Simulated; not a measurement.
Input

```yaml
crystal:
  lattice:
    - [-1.6041359637, 1.6041359637, 1.6041359637]
    - [1.6041359637, -1.6041359637, 1.6041359637]
    - [1.6041359637, 1.6041359637, -1.6041359637]
  atoms:
    - { symbol: Ir, position: [0.0, 0.0, 0.0] }
hamiltonian:
  xc: blyp
  pseudopotentials:
    kind: paw
    paw:
      Ir: "pseudopotentials/Ir.paw"
basis:
  ecutwfc: 420
  fft_grid_basis: typed
kpoints:
  mp_grid: { grid: [16, 16, 16], shift: [0, 0, 0] }
magnetization:
  spin_polarized: false
scf:
  occupations: { method: fermi_dirac, width: 0.1 }
  lower_state_search: "off"
output:
  stress: true
```

Output

```
Engine: dft, aarch64-unknown-linux-gnu
Pseudopotentials: kind: paw
Pseudopotential: Ir, paw, valence charge 17, recommended cutoff 420 eV (normal) 
Functional definition: BLYP
  parameter beta = 0.0042
  parameter a = 0.04918
  parameter b = 0.132
  parameter c = 0.2533
  parameter d = 0.349
  exchange = b88_x(beta = beta)
  correlation = lyp_c(a = a, b = b, c = c, d = d)
Crystal: 1 atoms, lattice volume = 16.511 Å³
Basis set: ecut = 420 eV, 321 PW (Γ), exchange–correlation on 40×40×40 points (8 copies of the dense FFT grid, shifted against one another)
Bands: 13, of which v1, the nominal top of the filled ones, is band 9 counted from 1 (8 counted from 0)
Symmetry: 48 space group operations
Space group: Im-3m (ITA 229), of the structure as read, at distance tolerance 2.5e-5 Å
k-points: 145 of 4096
Non-local potential: Ir, projectors of the file, l = 0: 3, l = 1: 2, l = 2: 2, l = 3: 1
PAW form: soft (Blöchl's): semilocal exchange-correlation on the pseudo side does not see the compensation charge
PAW frozen core: Ir, regenerated for the run's functional, and the local potential with it (the file was generated under x = pbe(κ = 0.804, μ = 0.2195149727645171), c = pbe(β = 0.06672455060314922))
PAW one-centre angular grid: Ir, 590 points (default); XC on 64 Gauss nodes
Initial density: superposition of atomic densities (neutral atoms: chi_scale 0, normalization atom), corrected by the library's trained network
Initial wavefunctions: pseudopotential atomic-orbital guess
Functional: x = b88, c = lyp
SCF iter   1: F=—  HF=-11960.186925 eV  |F-HF|=—  |Δ(HF+E_count)|=         —  Δρ=1.38e-2  dr2=3.29e-2  ethr=1.77e-3  ⟨swp⟩=5.0  Hψ=9786  notcnv=0
SCF iter   2: F=—  HF=-11960.178525 eV  |F-HF|=—  |Δ(HF+E_count)|=   8.40e-3  Δρ=4.78e-3  dr2=1.46e-3  ethr=1.94e-4  ⟨swp⟩=2.6  Hψ=4099  notcnv=0
SCF iter   3: F=—  HF=-11960.178459 eV  |F-HF|=—  |Δ(HF+E_count)|=   6.60e-5  Δρ=2.12e-3  dr2=2.56e-4  ethr=8.58e-6  ⟨swp⟩=2.6  Hψ=3047  notcnv=0
SCF iter   4: F=—  HF=-11960.178598 eV  |F-HF|=—  |Δ(HF+E_count)|=   1.40e-4  Δρ=4.21e-4  dr2=9.60e-6  ethr=1.50e-6  ⟨swp⟩=2.1  Hψ=2561  notcnv=0
SCF iter   5: F=—  HF=-11960.178610 eV  |F-HF|=—  |Δ(HF+E_count)|=   1.22e-5  Δρ=3.63e-5  dr2=6.12e-8  ethr=5.65e-8  ⟨swp⟩=2.8  Hψ=3232  notcnv=0
SCF iter   6: F=-11960.178611 eV  HF=-11960.178611 eV  |F-HF|=1.96e-10  |Δ(HF+E_count)|=   9.15e-8  Δρ=1.81e-6  dr2=1.33e-10  ethr=3.60e-10  ⟨swp⟩=2.1  Hψ=6360  notcnv=0
SCF 1 converged in 6 iterations: F = -11960.178611 eV  dr2 = 1.33e-10
SCF converged after 6 iterations
Free energy (F): -11960.178611 eV
Harris-Foulkes:  -11960.178611 eV  (|F-HF|=1.96e-10)
Internal energy: -11960.093073 eV  (E = F + TS)
E sigma→0 (E₀):  -11960.135842 eV
Entropy (-TS):   -0.085538 eV (-85.538 meV/atom)
Fermi energy:    21.466898 eV
--- Per-component energies (eV) ---
  E_band       = -138.591571
  E_kinetic    = 621.004350
  E_local      = -1247.148850  (includes V_loc(G=0)·N_el)
  E_nonlocal   = 72.414847
  E_hartree    = 469.204774
  E_xc         = -262.416016
  E_vxc        = -292.429940  (∫ρ·V_xc dr)
  E_paw        = -9253.050277  (= ΣΔE_a)
  E_vpaw       = -230.841673  (= ΣTr[D̂ρ^β])
  E_aug_tail   = 0.000040  (compensation charges beyond the density's cutoff)
  E_ewald      = -2360.252092
  E_core_change = 0.150151  (= ΣΔE_core)
  E_smearing   = -0.085538  (= −TS)
  E_closure    = 0.000000  (closes the sum)
  Σ components = -11960.178611   (vs F -11960.178611, Δ=0.00e0)
--- Stress (GPa, compression-positive) ---
       -8.925582      -0.000000       0.000000
        0.000000      -8.925582      -0.000000
        0.000000       0.000000      -8.925582
  P = ⅓ Tr σ = -8.9256 GPa (-89.256 kbar)
```

Cost: the BLYP equation of state behind this took 1.1 s of wall time on 2 threads of Arm Neoverse V1. The host was shared with other jobs. The program was a development build.
